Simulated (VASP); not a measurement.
# Eu: kinetic-energy density

Eu, Im-3m (no. 229), 1 atom in the cell. PBE; PAW potentials Eu (PBE set).

## Input

INCAR:
```
  PREC = Accurate
  ENCUT = 520
  EDIFF = 1E-7
  ISMEAR = 1
  SIGMA = 0.1
  LREAL = F
  LASPH = T
  ALGO = Normal
  NELM = 100
  ISIF = 2
  LWAVE = F
  LCHARG = T
  ISPIN = 2
  MAGMOM = 7
  LORBIT = 11
  LMAXMIX = 6
  LTAU = T
```

KPOINTS:
```
k-points
0
Gamma
  7 7 7
```

POSCAR:
```
Eu
1.0
   -2.3030000000      2.3030000000      2.3030000000
    2.3030000000     -2.3030000000      2.3030000000
    2.3030000000      2.3030000000     -2.3030000000
Eu
1
Direct
    0.0000000000      0.0000000000      0.0000000000
```

Commands:
```
cat potpaw_PBE.64/Eu/POTCAR > POTCAR
mpirun -np 1 vasp_std > vasp.out
```

## Result

- Kinetic energy of the pseudo orbitals (eV): 241.83

VASP 6.6.1 took 133 s on 1 core (Intel Xeon Platinum 8488C (Sapphire Rapids)), a shared host.
